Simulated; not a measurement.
**KCl: the band gap up the ladder of functionals**

The task here is to estimate one member of a computed series from the others.

The runs shown are made with an electronic-structure code. PAW datasets, plane waves. All values are calculated for a non-magnetic cell, which may be hypothetical.

## The system as given

The cell was relaxed beforehand with r2SCAN.

The sheet's in-plane cell has a = 5.153 Å, b = 5.153 Å (γ = 120.0°), and its outermost atoms lie 0.01 Å apart along the normal. Around K lie 3 Cl at 2.98 Å; around Cl lie 3 K at 2.98 Å.

Coordinates:

```
K Cl
1.0
     5.15340    0.00000    0.00000
    -2.57670    4.46298    0.00000
     0.00000    0.00000   24.60000
K Cl
1 1
Direct
  0.33333 0.66667 0.33350
  0.66667 0.33333 0.33317
```
Two periodic directions, a and b.

Set-up of the first run:

The input, input.yaml:

```yaml
crystal:
  lattice:
    - [5.1534029023, 0.0, 0.0]
    - [-2.5767014512, 4.4629778293, 0.0]
    - [0.0, 0.0, 24.6]
  atoms:
    - { symbol: K, position: [0.3333333333, 0.6666666667, 0.3334962321] }
    - { symbol: Cl, position: [0.6666666667, 0.3333333333, 0.3331704345] }
  periodic: [true, true, false]
kpoints:
  mp_grid: { grid: [6, 6, 1] }
  band_path:
    path:
      - [0, 0, 0]
      - [0.5, 0, 0]
      - [0.3333333333333, 0.3333333333333, 0]
      - [0, 0, 0]
    npoints: 10
hamiltonian:
  xc: pbe
scf:
  occupations: { method: fermi_dirac, width: 0.02 }
  n_extra_bands: 4
output:
  forces: true
  stress: true
  eigenvalues: true
  write_density: true
  write_potential: true
  elf: true
  volumetric_format: npy
```

Launch:

```
dft run input.yaml --threads 2 --pin off --max-ram 29491MiB --backend cpu --events-out ev --progress --plain --runs-dir out
```

Steps of the session up to this table: Band structure with PBE; r2SCAN; HSE06 at the same geometry; PBE0; LDA; r2SCANh; LC-ωPBE.

One table of the session follows, with a row left open; its other results are not shown here.

```
  level  gap (eV)
    PBE      4.77
 r2SCAN      5.61
  HSE06         ?
   PBE0      6.65
    LDA      4.76
r2SCANh      6.23
LC-ωPBE     10.47
```

Estimate the missing values for HSE06.

As computed: gap (eV): 5.94. In the column «gap (eV)» it lies between r2SCAN (5.61) and r2SCANh (6.23).

Meshes: PBE 6×6×1, r2SCAN 6×6×1, HSE06 6×6×1, PBE0 6×6×1, LDA 6×6×1, r2SCANh 6×6×1, LC-ωPBE 6×6×1.

PBE reaches 80 % of the HSE06 value, and r2SCAN 94 %. PBE0 lies 0.71 eV above HSE06, which differs from it by screening the long-range exchange.

Caveats from the session: Warnings in the runs' records: xc potential rough in thin density, stress exchange threshold loose, stress scf threshold loose.

Wall times with 2 atoms in the input: LDA single point, 2.9 s on 2 threads; PBE band structure, 5.9 s on 2 threads; r2SCAN single point, 9.6 s on 2 threads; HSE06 single point, 34 s on one NVIDIA H100 GPU, with 2 threads; r2SCANh single point, 35 s on one NVIDIA H100 GPU, with 2 threads; LC-wPBE single point, 36 s on one NVIDIA H100 GPU, with 2 threads; PBE0 single point, 49 s on one NVIDIA H100 GPU, with 2 threads. They ran on 2 threads of AMD EPYC 7R13 (Zen 3), plus one NVIDIA H100 GPU for 4 of the runs. The times give a sense of scale, and aren't a controlled comparison. The hosts were shared, so the times are rough. The program was a development build.
